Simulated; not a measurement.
# BP: a single-point run

Wanted: a converged single-point run for BP, and a check of what comes out. The structure is shown as the input types it. The cell is built on a prototype (CsCl type) and needn't be the phase found in nature.

Program: an electronic-structure code. Level of theory: density functional or hybrid calculation with the settings of its input, plane waves (as first typed). These are calculated values, not measurements.

10 further runs of the same task are left out: 6 for a known fault of the program, 4 that didn't finish.

### 1 The system as given

Symmetry: Pm-3m, No. 221, cubic system. Conventional cell: a = 2.708 Å, b = 2.708 Å, c = 2.708 Å, α = 90.00°, β = 90.00°, γ = 90.00°. B (site symmetry m-3m) is surrounded by 8 P at 2.35 Å. Around P (site symmetry m-3m) lie 8 B at 2.35 Å.

Coordinates:

```
B P
1.0
     2.70805    0.00000    0.00000
     0.00000    2.70805    0.00000
     0.00000    0.00000    2.70805
B P
1 1
Direct
  0.00000 0.00000 0.00000
  0.50000 0.50000 0.50000
```

### 2 Running it

Input file input.yaml:

```yaml
crystal:
  lattice:
    - [2.7080526438, 0.0, 0.0]
    - [0.0, 2.7080526438, 0.0]
    - [0.0, 0.0, 2.7080526438]
  atoms:
    - { symbol: B, position: [0.0, 0.0, 0.0] }
    - { symbol: P, position: [0.5, 0.5, 0.5] }
kpoints:
  mp_grid: { grid: [6, 6, 6] }
hamiltonian:
  xc: r2scan
scf:
  occupations: { method: fermi_dirac, width: 0.02 }
  n_extra_bands: 4
  convergence: { dr2_threshold: 0.01 }
  max_iter: 100
output:
  forces: true
  stress: true
  eigenvalues: true
```

Started as:

```console
$ dft run input.yaml --threads 4 --pin off --max-ram 3686MiB --backend cpu --events-out ev --progress --plain --runs-dir out
```

Q: Will this input give a usable result? If not, why, and what should change?

This run ends as converged, with warnings (force scf threshold loose, stress scf threshold loose). Its log warns: «scf.convergence.dr2_threshold = 1e-2 eV is looser than this run's default, which is 1e-7 eV or tighter. The error in the forces grows as the threshold's square root ...»

The threshold asked is loose, but the program put off the close and ended at dr2 = 4.8e-8, so little accuracy was lost here.

Run again and compare: delete scf.convergence.dr2_threshold (the default then holds).

Run times: of two timed runs behind this (inputs of 2 atoms), the shorter took 1.1 s of wall time and the longer 1.2 s, on 4 threads (processor not recorded). For example: r2SCAN single point, 1.2 s. The program was a development build.
